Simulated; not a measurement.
# LuSe (rocksalt): zero-pressure volume and bulk modulus with PBE + D4

One table from this session's results is given with a row withheld; the runs are named, their logs left out.

Program: an electronic-structure code. Level of theory: DFT PBE + D4, scalar-relativistic, plane waves, PAW. These are calculated values, not measurements.

1 further run of the same task is left out (for a known fault of the program).

### The system as given

It takes space group Fm-3m (No. 225, cubic). The conventional cell has a = 5.576 Å, b = 5.576 Å, c = 5.576 Å, α = 90.00°, β = 90.00°, γ = 90.00°. Lu (site symmetry m-3m) has 6 Se at 2.79 Å as nearest neighbours. Se (site symmetry m-3m) is surrounded by 6 Lu at 2.79 Å.

Coordinates:

```cif
data_structure
_symmetry_space_group_name_H-M 'P 1'
_symmetry_Int_Tables_number 1
_cell_length_a 3.9428
_cell_length_b 3.9428
_cell_length_c 3.9428
_cell_angle_alpha 60.000
_cell_angle_beta 60.000
_cell_angle_gamma 60.000
_cell_volume 43.34
loop_
_atom_site_label
_atom_site_type_symbol
_atom_site_fract_x
_atom_site_fract_y
_atom_site_fract_z
_atom_site_occupancy
Lu1 Lu 0.50000 0.50000 0.50000 1
Se1 Se 0.00000 0.00000 0.00000 1
```

At PBE, an earlier run found 3.12 GPa for this cell of 21.671 Å³/atom (8×8×8 mesh), metallic. The cell is compressed at this level.

The first run:

The input, input.yaml:

```yaml
crystal:
  lattice:
    - [0.0, 2.7880013778, 2.7880013778]
    - [2.7880013778, 0.0, 2.7880013778]
    - [2.7880013778, 2.7880013778, 0.0]
  atoms:
    - { symbol: Lu, position: [0.5, 0.5, 0.5] }
    - { symbol: Se, position: [0.0, 0.0, 0.0] }
basis:
  ecutwfc: 420
  ecutrho_ratio: 4
kpoints:
  mp_grid: { grid: [8, 8, 8] }
hamiltonian:
  xc: pbe
  dispersion: d4
scf:
  occupations: { method: gaussian, width: 0.05 }
output:
  forces: true
  stress: true
  eigenvalues: true
```

Launch:

```console
$ dft run input.yaml --threads 4 --pin off --max-ram 6144MiB --backend cpu --events-out ev --progress --plain --runs-dir out
```

Among the steps run: At the given cell; Stepping to 21.758 Å³/atom; Stepping to 21.790 Å³/atom; Volume × 0.98 of the new zero; Volume × 1.02 of the new zero; Volume × 0.96 of the new zero; Volume × 1.04 of the new zero.

One table of the session follows, with a row left open; its other results are not shown here.

It belongs to the step «Energy and pressure against volume». 

```
volume (Å³/atom)  energy (meV/atom)  pressure (GPa)
          20.919              10.56            4.03
          21.355               2.54            1.90
          21.790               0.00            0.00
          22.226                  ?               ?
          22.662               9.13           -3.19
```

**Question.** Estimate the row for volume (Å³/atom) = 22.226.

Worked estimate for «energy (meV/atom)». A straight line through the neighbours (21.790, 0.00) and (22.662, 9.13) gives 0.00 + (9.13 − 0.00) × (22.226 − 21.790) / (22.662 − 21.790) = 4.57; a parabola fitted to 3 rows on both sides gives 2.19.

**Answer.** energy (meV/atom): 2.38; pressure (GPa): -1.71. In «energy (meV/atom)» the line misses by +2.19 and the parabola by -0.19.

Cost: 8 of the runs behind this (inputs of 2 atoms) took 0.91 to 0.99 s of wall time each (median 0.95 s), on 4 threads of Arm Neoverse V1. Of these: PBE single point, 0.94 s. The hosts were shared with other jobs. The program was a development build.
